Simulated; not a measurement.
# Cd₂SeS: competing structures

The calculation used DFT PBE, scalar-relativistic, plane waves, PAW. All cells share a 420 eV cutoff and Γ-centred k meshes spaced at most about 0.3 Å⁻¹ (about 0.25 or finer for metals, 2π included). No spin polarisation.

Energies over the elements count from the elements' standard structures at the same level, with no fitted energy shifts.

These are static total energies at zero pressure. The comparison covers the computed candidates alone. Weakly bound directions are ill-defined at this level, which has no dispersion term (R3m at 33.7 Å³/atom), and this can change margins and order among such cells. Kohn–Sham gaps at this level usually fall short of measured ones. The zero gap of P4/mmm may come from the functional, which often closes small gaps. The reference forms of S and Se are held partly by dispersion forces, which this level lacks.

Invented guesses and database cells were relaxed alike, and ends that match in structure were merged. ΔE counts from the first row. Coordination counts S or Se atoms around Cd (for each partner element, those within 1.25 times its shortest distance or 1.15 times the sum of covalent radii, where it is the nearest in units of that sum or under 1.3; a plus sign parts groups by distance over the sum of covalent radii; a slash parts the counts of unlike sites). The ends were matched against large subsets of the Crystallography Open Database and the Materials Project, so a missing match doesn't prove that a structure is unreported.

| # | reached from | type and space group | atoms | Å³/atom | coordination | ΔE (meV/atom) | gap on mesh (eV) | in databases | checks |
| --- | --- | --- | --- | --- | --- | --- | --- | --- | --- |
| 1 | Se and S ordered on zinc blende sites | P-4m2 (No. 115) | 4 | 27.8 | Cd 4 | 0 | 0.71 | no match | phonons real on a 2×2×1 q mesh, imaginary between its points (to 18i cm⁻¹, which can come from the interpolation) |
| 2 | a Materials Project cell | P3m1 (No. 156) | 4 | 27.8 | Cd 4 | 1 | 0.68 | Materials Project | no imaginary mode on a 2×2×1 q mesh |
| 3 | Se and S ordered on zinc blende sites | R3m (No. 160) | 4 | 27.8 | Cd 4 | 2 | 0.62 | no match | no imaginary mode on a 2×2×2 q mesh |
| 4 | random cell | R3m (No. 160) | 4 | 33.7 | Cd 3/3+1 | 217 | 1.25 | no match | - |
| 5 | random cell | P4/mmm (No. 123) | 4 | 23.7 | Cd 2+4 | 520 | 0.00 | no match | - |
| 6 | random cell | C2/m (No. 12) | 4 | 25.0 | Cd 3+2 | 592 | 0.00 | no match | - |

The first two are tied within the noise. The first: Space group P-4m2 (No. 115), tetragonal, a = 4.289 Å, c = 6.048 Å. Cd is surrounded by 2 S at 2.58 Å and 2 Se at 2.67 Å; Se has 4 Cd at 2.67 Å; around S lie 4 Cd at 2.58 Å. Its energy over the elements is −0.639 eV/atom. Whether it is stable depends on the other phases of the system, which aren't compared here. It is an invented cell; the lowest one relaxed from a database has Se and S ordered on wurtzite sites, space group P3m1 (No. 156) and lies 1 meV/atom higher.

Space group P-4m2 (No. 115). a = 4.289 Å, b = 4.289 Å, c = 6.048 Å, α = 90.00°, β = 90.00°, γ = 90.00°
```json
{"atom": "Cd", "site": "2g", "symmetry": "2mm.", "x": "0.0000", "y": "0.5000", "z": "0.2379"}
{"atom": "Se", "site": "1c", "symmetry": "-4m2", "x": "0.5000", "y": "0.5000", "z": "0.5000"}
{"atom": "S", "site": "1a", "symmetry": "-4m2", "x": "0.0000", "y": "0.0000", "z": "0.0000"}
```

The second: Space group P3m1 (No. 156), trigonal, a = 4.287 Å, c = 6.999 Å. Cd on its first site has 1 S at 2.57 Å and 3 Se at 2.65 Å; around Cd on its second site lie 3 S at 2.60 Å and 1 Se at 2.69 Å; Se has 4 Cd at 2.65–2.69 Å; around S lie 4 Cd at 2.57–2.60 Å. Counting S or Se atoms around Cd, the first and the second both have Cd 4. Shaken at random and relaxed again, row 2 came back. Shaken at random and relaxed again, row 3 came back. Shaken at random and relaxed again, row 4 came back. Cells without such a test can be saddle points. Some types were kept out of the candidates beforehand, so the set may lack a known form.
